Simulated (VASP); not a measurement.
Crystal: CrTe2.

```
Cr Te
1.0
     3.87757    0.00000    0.00000
    -1.93879    3.35808    0.00000
     0.00000    0.00000    6.25533
Cr Te
1 2
Direct
  0.00000 0.00000 0.00000
  0.33333 0.66667 0.25200
  0.66667 0.33333 0.74800
```

The cell was built by a generator and isn't the measured one.

Base run:

| Item | Value |
| --- | --- |
| Program | VASP 6.6.1 |
| Functional | LDA |
| Potentials or basis | VASP PAW LDA potentials, release 64 (Cr_pv, Te) |
| Cutoff | 520 eV |
| k mesh | 6 × 6 × 3 |
| Occupations | gaussian, width 0.05 eV |
| Spin | collinear spin, ferromagnetic start |
| Starting moments | [3.0, 0.0, 0.0] μB |
| Fixed moment | 3 μB |
| Hubbard terms | Cr d U = 8 eV |

Its results: pressure -0.1 GPa; site moments Cr +3.77; Te -0.29 μB; largest force 0.210 eV/Å.

Q: The run is repeated on the same cell with these changes: hubbard terms from Cr d U = 8 eV to Cr d U = 4 eV. What comes out?

A: Pressure -3.3 GPa; site moments Cr +3.38; Te -0.18 μB; largest force 0.255 eV/Å.

Caveats: the total moment is fixed, so each spin has its own Fermi level; a cell with one magnetic atom can't hold antiferromagnetic order, which such compounds often take; the U is typed as a test and isn't derived for this compound.

Timing: of two timed runs behind this (LDA+U single point; inputs of 3 atoms), the shorter took 59 s of wall time and the longer 71 s, on one MPI rank of Intel Xeon Platinum 8488C (Sapphire Rapids). Launch command: `mpirun -np 1 vasp_std > vasp.out`. The hosts were shared with other jobs, which can slow a run.
